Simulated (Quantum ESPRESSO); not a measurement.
# Tuning the work function of Mo(100), part 2 of 8

Aim: how a monolayer of each of several elements shifts the work function of Mo(100).

Quantum ESPRESSO 7.5; plane-wave DFT, PBE, GBRV ultrasoft pseudopotentials.

So far. Step 2 (Relaxing the ions, clean face, with nosym = False): The message: “checkallsym (1): some of the original symmetry operations not satisfied”. The slab starts symmetric, and holding atoms on one side alone breaks that symmetry at the first step; without symmetry the check falls away, at the price of more k points. Step 3 (Relaxing the ions, clean face): The relaxation lowers the energy by 28 meV an atom. On the free atoms the largest force ends at 0.011 eV/Å.

### 4. Ground state, clean face

Open boundaries by another road: assume_isolated = 'esm' with bc1, the slab centred on z = 0.

File clean.esm.in:

```
&control
  prefix = 'clean.esm'
  outdir = './out'
  pseudo_dir = './pseudo'
  calculation = 'scf'
  tprnfor = .true.
/
&system
  ibrav = 0
  nat = 5
  ntyp = 1
  ecutwfc = 40
  ecutrho = 200
  occupations = 'smearing'
  smearing = 'mv'
  degauss = 0.02
  assume_isolated = 'esm'
  esm_bc = 'bc1'
/
&electrons
  conv_thr = 1e-07
  mixing_beta = 0.4
  electron_maxstep = 120
  mixing_mode = 'local-TF'
/
ATOMIC_SPECIES
  Mo  95.9500  mo_pbe_v1.uspp.F.UPF
CELL_PARAMETERS angstrom
  3.15000000000000 0.00000000000000 0.00000000000000
  0.00000000000000 3.15000000000000 0.00000000000000
  0.00000000000000 0.00000000000000 22.30000000000000
ATOMIC_POSITIONS crystal
  Mo  0.000000000000 0.000000000000 -0.138414680700
  Mo  0.500000000000 0.500000000000 -0.067786878000
  Mo  0.000000000000 0.000000000000 0.002840924700
  Mo  0.500000002700 0.500000012900 0.076037743000
  Mo  -0.000000011800 -0.000000001200 0.138414680700
K_POINTS automatic
  8 8 1 0 0 0
```

Run with:

```bash
$ OMP_NUM_THREADS=1 mpirun -n 4 pw.x -nk 4 -in clean.esm.in > clean.esm.out
```

Log:

```text
[banner, memory and clock lines left out]
Program PWSCF v.7.5 starts
[citation notice left out]

[...]
Message from routine setup:
[...]
bravais-lattice index     =            0
     lattice parameter (alat)  =       5.9526  a.u.
     unit-cell volume          =    1493.2158 (a.u.)^3
     number of atoms/cell      =            5
     number of atomic types    =            1
     number of electrons       =        70.00
     number of Kohn-Sham states=           42
     kinetic-energy cutoff     =      40.0000  Ry
     charge density cutoff     =     200.0000  Ry
     scf convergence threshold =      1.0E-07
     mixing beta               =       0.4000
     number of iterations used =            8  local-TF  mixing
     Exchange-correlation= SLA  PW   PBE  PBE
                           (   1   4   3   4   0   0   0)

     Effective Screening Medium Method
     Boundary Conditions: Vacuum-Slab-Vacuum
     total charge in unit cell        =   0.0000
     grid points for fit at edges     =        4

[...]
PseudoPot. # 1 for Mo read from file:
     ./pseudo/mo_pbe_v1.uspp.F.UPF
     Pseudo is Ultrasoft + core correction, Zval = 14.0
     Generated by new atomic code, or converted to UPF format
     Using radial grid of  889 points,  6 beta functions with:
                l(1) =   0
                l(2) =   0
                l(3) =   1
                l(4) =   1
                l(5) =   2
                l(6) =   2
     Q(r) pseudized with  6 coefficients,  rinner =    1.000   1.000   1.000
                                                       1.000   1.000

     atomic species   valence    mass     pseudopotential
     Mo               14.00    95.95000     Mo( 1.00)

      8 Sym. Ops. (no inversion) found

[...]
number of k points=    15  Marzari-Vanderbilt smearing, width (Ry)=  0.0200
[...]
Dense  grid:    71213 G-vectors     FFT dimensions: (  27,  27, 192)

     Smooth grid:    50813 G-vectors     FFT dimensions: (  24,  24, 180)

     Initial potential from superposition of free atoms

     starting charge      69.9947, renormalised to      70.0000

     negative rho (up, down):  4.609E-03 0.000E+00
     Starting wfcs are   65 randomized atomic wfcs

     per-process dynamical memory:    62.3 Mb

     Self-consistent Calculation

     iteration #  1     ecut=    40.00 Ry     beta= 0.40
     Davidson diagonalization with overlap
     ethr =  1.00E-02,  avg # of iterations =  1.1

     negative rho (up, down):  1.718E-03 0.000E+00

     total energy              =    -696.31192894 Ry
     estimated scf accuracy    <       3.26215780 Ry

     iteration #  2     ecut=    40.00 Ry     beta= 0.40
[...]
negative rho (up, down):  5.046E-04 0.000E+00

[...]
total energy              =    -696.34064331 Ry
     estimated scf accuracy    <       0.98872853 Ry

     iteration #  3     ecut=    40.00 Ry     beta= 0.40
[...]
negative rho (up, down):  3.436E-05 0.000E+00

[...]
total energy              =    -696.27166287 Ry
     estimated scf accuracy    <       0.54706010 Ry

     iteration #  4     ecut=    40.00 Ry     beta= 0.40
[...]
negative rho (up, down):  9.700E-06 0.000E+00

[...]
total energy              =    -696.32036050 Ry
     estimated scf accuracy    <       0.12232684 Ry

     iteration #  5     ecut=    40.00 Ry     beta= 0.40
[...]
c_bands:  1 eigenvalues not converged
     c_bands:  2 eigenvalues not converged
[...]
negative rho (up, down):  8.884E-06 0.000E+00

[...]
total energy              =    -696.39462723 Ry
     estimated scf accuracy    <       0.06647549 Ry

     iteration #  6     ecut=    40.00 Ry     beta= 0.40
[...]
negative rho (up, down):  7.645E-07 0.000E+00

[...]
total energy              =    -696.39660089 Ry
     estimated scf accuracy    <       0.03967101 Ry

[...]
iteration # 33     ecut=    40.00 Ry     beta= 0.40
[...]
negative rho (up, down):  4.471E-03 0.000E+00

[...]
total energy              =    -696.38651482 Ry
     estimated scf accuracy    <       0.00000060 Ry

     iteration # 34     ecut=    40.00 Ry     beta= 0.40
[...]
negative rho (up, down):  4.503E-03 0.000E+00

[...]
total energy              =    -696.38652516 Ry
     estimated scf accuracy    <       0.00000016 Ry

     iteration # 35     ecut=    40.00 Ry     beta= 0.40
[...]
negative rho (up, down):  4.496E-03 0.000E+00

[...]
total energy              =    -696.38652768 Ry
     estimated scf accuracy    <       0.00000013 Ry

     iteration # 36     ecut=    40.00 Ry     beta= 0.40
[...]
negative rho (up, down):  4.491E-03 0.000E+00

[...]
End of self-consistent calculation

          k = 0.0000 0.0000 0.0000 (  6321 PWs)   bands (ev):

   -65.1903 -64.9668 -64.8939 -64.7163 -64.5599 -39.4309 -39.3528 -39.3528
   -39.2158 -39.0886 -39.0886 -39.0877 -38.8379 -38.8379 -38.7205 -38.5011
   -38.5007 -38.5007 -38.3148 -38.3148 -10.4617  -9.0068  -8.8880  -8.7314
    -8.0009  -7.4951  -7.4143  -6.2421  -5.2050  -5.2050  -5.0241  -4.7341
    -4.7341  -4.2003  -4.1233  -4.0480  -4.0148  -4.0148  -4.0004  -2.7166
    -2.7044  -2.5945

          k = 0.0000 0.1250 0.0000 (  6350 PWs)   bands (ev):

   -65.1764 -64.9549 -64.8905 -64.7225 -64.5689 -39.4825 -39.4353 -39.3201
   -39.2065 -39.1660 -39.0639 -38.9927 -38.9425 -38.8357 -38.6100 -38.5827
   -38.5195 -38.4652 -38.3428 -38.3315 -10.1522  -8.7867  -8.7055  -8.5023
    -7.8872  -7.4629  -7.2605  -6.1654  -5.6278  -5.4583  -5.3772  -4.7586
    -4.6196  -4.5530  -4.5116  -3.9387  -3.7608  -3.4398  -3.3252  -3.2169
    -2.9535  -2.4004

[...]
the Fermi energy is    -3.9445 ev

!    total energy              =    -696.38653744 Ry
     estimated scf accuracy    <          7.9E-09 Ry
     smearing contrib. (-TS)   =      -0.00166367 Ry
     internal energy E=F+TS    =    -696.38487378 Ry

     The total energy is F=E-TS. E is the sum of the following terms:
     one-electron contribution =    8373.61831346 Ry
     hartree contribution      =   -4207.66714721 Ry
     xc contribution           =     -96.46386902 Ry
     ewald contribution        =   -4765.87217100 Ry

     convergence has been achieved in  36 iterations

     negative rho (up, down):  4.491E-03 0.000E+00

     Forces acting on atoms (cartesian axes, Ry/au):

     atom    1 type  1   force =     0.00000000    0.00000000    0.04515514
     atom    2 type  1   force =     0.00000000    0.00000000   -0.03446171
     atom    3 type  1   force =     0.00000000    0.00000000   -0.01061213
     atom    4 type  1   force =     0.00000000    0.00000000    0.00041169
     atom    5 type  1   force =     0.00000000    0.00000000   -0.00063313

     Total force =     0.057791     Total SCF correction =     0.000521

[...]
```

The job ended after 2.5 min (4 MPI ranks of Arm Neoverse N1, shared host; peak memory 0.65 GiB; 10 min of CPU time).

This step gave:

- free energy: -9474.8215 eV
- Fermi energy: -3.945 eV
- vacuum line at the lower end of the cell, over the Fermi level: 3.977 eV
- vacuum line at the upper end of the cell, over the Fermi level: 3.912 eV

Electrostatic potential energy of an electron; zero at the Fermi level. Table of potential energy, planar mean by z:

```tsv
z (Å)	potential energy, planar mean (eV)
-11.0	3.98
-10.5	3.98
-10.0	3.98
-9.5	3.98
-9.0	3.98
-8.5	3.98
-8.0	3.98
-7.5	3.97
-7.0	3.97
-6.5	3.95
-6.0	3.90
-5.5	3.76
-5.0	3.38
-4.5	2.27
-4.0	-1.15
-3.5	-13.7
-3.0	-23.0
-2.5	-10.4
-2.0	-12.9
-1.5	-24.0
-1.0	-12.7
-0.5	-11.4
0.0	-23.8
0.5	-14.5
1.0	-8.44
1.5	-21.7
2.0	-19.4
2.5	-12.9
3.0	-23.5
3.5	-13.7
4.0	-1.10
4.5	2.28
5.0	3.35
5.5	3.71
6.0	3.84
6.5	3.89
7.0	3.90
7.5	3.91
8.0	3.91
8.5	3.91
9.0	3.91
9.5	3.91
10.0	3.91
10.5	3.91
11.0	3.91
```

The vacuum levels are read from the outermost 0.7 Å of the cell on either side.

The run needed 36 iterations to bring the estimated error under 1e-07 Ry; the largest force on any atom, held or free, is 1.16 eV/Å.

Inside the slab this potential holds the local part of the pseudopotentials, which can be repulsive at the nuclei; only its value in the vacuum has a meaning of its own.

### 5. Projections on atomic orbitals, clean face

Projections on atomic orbitals tell which layers and orbitals hold the states near the zero of energy.

File clean.pdos.in:

```
&projwfc
  prefix = 'clean.esm'
  outdir = './out'
  filpdos = 'clean.pdos'
  Emin = -11.944
  Emax = 0.055
  DeltaE = 0.1
  ngauss = 0
  degauss = 0.01
/
```

Run with:

```bash
$ OMP_NUM_THREADS=1 mpirun -n 4 projwfc.x -in clean.pdos.in > clean.pdos.out
```

Log:

```text
[banner, memory and clock lines left out]
Program PROJWFC v.7.5 starts

          URL

     ./out/clean.esm.save/

     IMPORTANT: XC functional enforced from input :
     Exchange-correlation= PBE
                           (   1   4   3   4   0   0   0)
     Any further DFT definition will be discarded
     Please, verify this is what you really want

     negative rho (up, down):  4.491E-03 0.000E+00

     Gaussian broadening (read from input): ngauss,degauss=   0    0.010000

     Calling projwave ....
     one sub-group per band group will be used

     linear algebra parallelized on   4 procs

  Problem Sizes
  natomwfc =           65
  nx       =           33
  nbnd     =           42
  nkstot   =           15
  npwx     =         1677
  nkb      =           90

     Atomic states used for projection
     (read from pseudopotential files):

     state #   1: atom   1 (Mo ), wfc  1 (l=0 m= 1)
     state #   2: atom   1 (Mo ), wfc  2 (l=1 m= 1)
     state #   3: atom   1 (Mo ), wfc  2 (l=1 m= 2)
     state #   4: atom   1 (Mo ), wfc  2 (l=1 m= 3)
     state #   5: atom   1 (Mo ), wfc  3 (l=2 m= 1)
     state #   6: atom   1 (Mo ), wfc  3 (l=2 m= 2)
     state #   7: atom   1 (Mo ), wfc  3 (l=2 m= 3)
     state #   8: atom   1 (Mo ), wfc  3 (l=2 m= 4)
     state #   9: atom   1 (Mo ), wfc  3 (l=2 m= 5)
     state #  10: atom   1 (Mo ), wfc  4 (l=0 m= 1)
     state #  11: atom   1 (Mo ), wfc  5 (l=1 m= 1)
     state #  12: atom   1 (Mo ), wfc  5 (l=1 m= 2)
     state #  13: atom   1 (Mo ), wfc  5 (l=1 m= 3)
     state #  14: atom   2 (Mo ), wfc  1 (l=0 m= 1)
     state #  15: atom   2 (Mo ), wfc  2 (l=1 m= 1)
     state #  16: atom   2 (Mo ), wfc  2 (l=1 m= 2)
     state #  17: atom   2 (Mo ), wfc  2 (l=1 m= 3)
     state #  18: atom   2 (Mo ), wfc  3 (l=2 m= 1)
     state #  19: atom   2 (Mo ), wfc  3 (l=2 m= 2)
     state #  20: atom   2 (Mo ), wfc  3 (l=2 m= 3)
     state #  21: atom   2 (Mo ), wfc  3 (l=2 m= 4)
     state #  22: atom   2 (Mo ), wfc  3 (l=2 m= 5)
     state #  23: atom   2 (Mo ), wfc  4 (l=0 m= 1)
     state #  24: atom   2 (Mo ), wfc  5 (l=1 m= 1)
     state #  25: atom   2 (Mo ), wfc  5 (l=1 m= 2)
     state #  26: atom   2 (Mo ), wfc  5 (l=1 m= 3)
     state #  27: atom   3 (Mo ), wfc  1 (l=0 m= 1)
     state #  28: atom   3 (Mo ), wfc  2 (l=1 m= 1)
     state #  29: atom   3 (Mo ), wfc  2 (l=1 m= 2)
     state #  30: atom   3 (Mo ), wfc  2 (l=1 m= 3)
     state #  31: atom   3 (Mo ), wfc  3 (l=2 m= 1)
     state #  32: atom   3 (Mo ), wfc  3 (l=2 m= 2)
     state #  33: atom   3 (Mo ), wfc  3 (l=2 m= 3)
     state #  34: atom   3 (Mo ), wfc  3 (l=2 m= 4)
     state #  35: atom   3 (Mo ), wfc  3 (l=2 m= 5)
     state #  36: atom   3 (Mo ), wfc  4 (l=0 m= 1)
     state #  37: atom   3 (Mo ), wfc  5 (l=1 m= 1)
     state #  38: atom   3 (Mo ), wfc  5 (l=1 m= 2)
     state #  39: atom   3 (Mo ), wfc  5 (l=1 m= 3)
     state #  40: atom   4 (Mo ), wfc  1 (l=0 m= 1)
     state #  41: atom   4 (Mo ), wfc  2 (l=1 m= 1)
     state #  42: atom   4 (Mo ), wfc  2 (l=1 m= 2)
     state #  43: atom   4 (Mo ), wfc  2 (l=1 m= 3)
     state #  44: atom   4 (Mo ), wfc  3 (l=2 m= 1)
     state #  45: atom   4 (Mo ), wfc  3 (l=2 m= 2)
     state #  46: atom   4 (Mo ), wfc  3 (l=2 m= 3)
     state #  47: atom   4 (Mo ), wfc  3 (l=2 m= 4)
     state #  48: atom   4 (Mo ), wfc  3 (l=2 m= 5)
     state #  49: atom   4 (Mo ), wfc  4 (l=0 m= 1)
     state #  50: atom   4 (Mo ), wfc  5 (l=1 m= 1)
     state #  51: atom   4 (Mo ), wfc  5 (l=1 m= 2)
     state #  52: atom   4 (Mo ), wfc  5 (l=1 m= 3)
     state #  53: atom   5 (Mo ), wfc  1 (l=0 m= 1)
     state #  54: atom   5 (Mo ), wfc  2 (l=1 m= 1)
     state #  55: atom   5 (Mo ), wfc  2 (l=1 m= 2)
     state #  56: atom   5 (Mo ), wfc  2 (l=1 m= 3)
     state #  57: atom   5 (Mo ), wfc  3 (l=2 m= 1)
     state #  58: atom   5 (Mo ), wfc  3 (l=2 m= 2)
     state #  59: atom   5 (Mo ), wfc  3 (l=2 m= 3)
     state #  60: atom   5 (Mo ), wfc  3 (l=2 m= 4)
     state #  61: atom   5 (Mo ), wfc  3 (l=2 m= 5)
     state #  62: atom   5 (Mo ), wfc  4 (l=0 m= 1)
     state #  63: atom   5 (Mo ), wfc  5 (l=1 m= 1)
     state #  64: atom   5 (Mo ), wfc  5 (l=1 m= 2)
     state #  65: atom   5 (Mo ), wfc  5 (l=1 m= 3)

[... projections of each state ...]
Lowdin Charges:

     Atom #   1: total charge =  13.9181, s =  2.3146,
     Atom #   1: total charge =  13.9181, p =  6.6975, pz=  2.1645, px=  2.2665, py=  2.2665,
     Atom #   1: total charge =  13.9181, d =  4.9061, dz2=  0.8283, dxz=  1.0608, dyz=  1.0608, dx2-y2=  0.9479, dxy=  1.0083,
     Atom #   2: total charge =  14.0570, s =  2.2519,
     Atom #   2: total charge =  14.0570, p =  6.9683, pz=  2.3350, px=  2.3166, py=  2.3166,
     Atom #   2: total charge =  14.0570, d =  4.8369, dz2=  0.7960, dxz=  1.1065, dyz=  1.1065, dx2-y2=  0.7533, dxy=  1.0747,
     Atom #   3: total charge =  13.9661, s =  2.2308,
     Atom #   3: total charge =  13.9661, p =  6.9141, pz=  2.3103, px=  2.3019, py=  2.3019,
     Atom #   3: total charge =  13.9661, d =  4.8212, dz2=  0.8218, dxz=  1.0450, dyz=  1.0450, dx2-y2=  0.8511, dxy=  1.0583,
     Atom #   4: total charge =  14.0616, s =  2.2478,
     Atom #   4: total charge =  14.0616, p =  6.9517, pz=  2.3323, px=  2.3097, py=  2.3097,
     Atom #   4: total charge =  14.0616, d =  4.8621, dz2=  0.7864, dxz=  1.1154, dyz=  1.1154, dx2-y2=  0.7647, dxy=  1.0801,
     Atom #   5: total charge =  13.9240, s =  2.2981,
     Atom #   5: total charge =  13.9240, p =  6.6844, pz=  2.1519, px=  2.2662, py=  2.2662,
     Atom #   5: total charge =  13.9240, d =  4.9415, dz2=  0.8558, dxz=  1.0526, dyz=  1.0526, dx2-y2=  0.8873, dxy=  1.0932,
     Spilling Parameter:   0.0010

Note: The following floating-point exceptions are signalling: IEEE_DIVIDE_BY_ZERO IEEE_UNDERFLOW_FLAG
Note: The following floating-point exceptions are signalling: IEEE_DIVIDE_BY_ZERO IEEE_UNDERFLOW_FLAG
Note: The following floating-point exceptions are signalling: IEEE_DIVIDE_BY_ZERO IEEE_UNDERFLOW_FLAG
Note: The following floating-point exceptions are signalling: IEEE_DIVIDE_BY_ZERO IEEE_UNDERFLOW_FLAG
```

The job ended after 1.8 s (4 MPI ranks; peak memory 0.09 GiB; 6.9 s of CPU time).

Read from the output:

* spilling of the projection: 0.001

Projected DOS an atom over height of the atomic layer and energy from the Fermi level. Columns are the atomic layers from the bottom up.

Ten even steps from '0' (0.00 states/eV) to '9' (2.45 states/eV), each cell a mean:
```
84535
62325
92317
72228
63125
54435
55445
55445
56465
47575
47674
35654
13431
14652
01210
00000
00000
00000
00000
00000
00000
00000
```
Columns: height of the atomic layer (Å) from -3.09 to 3.09 (not evenly spaced); rows upwards: energy from the Fermi level (eV) from -8.00 to 1.00.

The atomic orbitals miss 0.1 % of the occupied states; for empty states the projections can miss much more.

(Part 2 of 8 ends here.)

[Logs are printed without paths, hosts, clocks, repeated set-up lines and the standing remarks that a program may print on its own settings, such as how far it seeks lower states.]

[Hosts, paths, dates, database ids (printed as entryN), source tags and the programs' standing remarks are cut or masked in the printed files.]

[Maps of the electrostatic potential energy from the unnamed code leave out the sawtooth potential of an applied field or a dipole correction, so their vacuum need not be flat; planar profiles and work functions include it.]
